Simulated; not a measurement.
MgTe (rocksalt), relaxed with r2SCAN in a PAW code. It is cubic, Fm-3m (No. 225); conventional cell a = 5.951 Å, 26.34 Å³ an atom. Mg is surrounded by 6 Te at 2.98 Å; Te is surrounded by 6 Mg at 2.98 Å.

The axes x, y and z are those of this cell:
```
CELL_PARAMETERS angstrom
0.00000 2.97540 2.97540
2.97540 0.00000 2.97540
2.97540 2.97540 0.00000
ATOMIC_POSITIONS crystal
Mg 0.00000 0.00000 0.00000
Te 0.50000 0.50000 0.50000
```

Unstrained: The PBE gap is indirect, 0.450 eV (Γ–K (0.19 of the way from Γ) to X), below the direct gap of 2.181 eV at Γ. With r2SCAN the valence top lies at Γ–K (0.19 of the way from Γ) and the conduction bottom at X, 0.996 eV higher; the smallest vertical gap, at X, is 2.852 eV. The HSE06 gap is indirect, 1.069 eV (Γ–K (0.19 of the way from Γ) to X), below the direct gap of 3.035 eV at Γ. Meshes: PBE 8×8×8, r2SCAN 8×8×8, HSE06 6×6×6. Strains are changes of length per length. After each strain the atoms were relaxed again with r2SCAN within the symmetry that the strain leaves, so tilts or polar shifts that break it weren't tested; points keep the names that they have in the unstrained zone. No spin polarisation. The prototype was imposed, so other structures may be more stable.

Q: Estimate what epitaxial +4.73 % in the plane normal to [111], free normal strain -2.61 % does to the gap.

A: PBE: gap 0.45 before, none (overlap 0.01) after (eV); it has closed. r2SCAN: the gap goes from 0.996 to 0.498 eV (-0.498 eV); the edges go from Γ–K (0.19) → X to Γ → X. HSE06: the gap goes from 1.069 to 0.568 eV (-0.501 eV); the edges go from Γ–K (0.19) → X to Γ → X. The r2SCAN energy rises by 36.1 meV an atom.

Q: Estimate what isotropic +3.31 % on every length does to the gap.

A: PBE: the gap goes from 0.450 to 0.387 eV (-0.063 eV); the edges go from Γ–K (0.19) → X to Γ–K (0.22) → X. r2SCAN: the gap goes from 0.996 to 0.927 eV (-0.069 eV); the edges go from Γ–K (0.19) → X to Γ–K (0.22) → X. HSE06: the gap goes from 1.069 to 0.986 eV (-0.083 eV); the edges go from Γ–K (0.19) → X to Γ–K (0.22) → X. The r2SCAN energy rises by 37.2 meV an atom.

Q: Estimate what uniaxial -3.15 % along z, other directions held does to the gap.

A: PBE: the gap goes from 0.450 to 0.302 eV (-0.148 eV); the edges go from Γ–K (0.19) → X to Γ → X. r2SCAN: the gap goes from 0.996 to 0.835 eV (-0.161 eV); the edges go from Γ–K (0.19) → X to Γ → X. HSE06: the gap goes from 1.069 to 0.910 eV (-0.159 eV); the edges go from Γ–K (0.19) → X to Γ → X. The r2SCAN energy rises by 8.5 meV an atom.

Spin-orbit coupling is left out, which matters wherever the heavy atoms make up the band edges.

Where an edge lies off the special points, it is a point of the mesh or the k point where a search put PBE's edge or least direct gap, reused for the other functionals, whose own edges may lie a little apart.

The meshes of the hybrids are coarse, so their gaps aren't converged to the digits shown.

Wall time of the runs with 2 atoms in the input: PBE single point (4 runs), 0.53 to 1.9 s each; r2SCAN single point (4 runs), 1.1 to 3.6 s each; HSE06 single point (4 runs), 21 s to 1.7 min each. They ran on 4 threads of Intel Xeon at 2.5 GHz (Skylake/Cascade Lake), where recorded. Launch command of the longest: `dft run input.yaml --threads 4 --pin off --max-ram 4608MiB --backend cpu --events-out ev --progress --plain --runs-dir out`. The times give a sense of scale, and aren't a controlled comparison. Some hosts were shared, and the program was a development build.
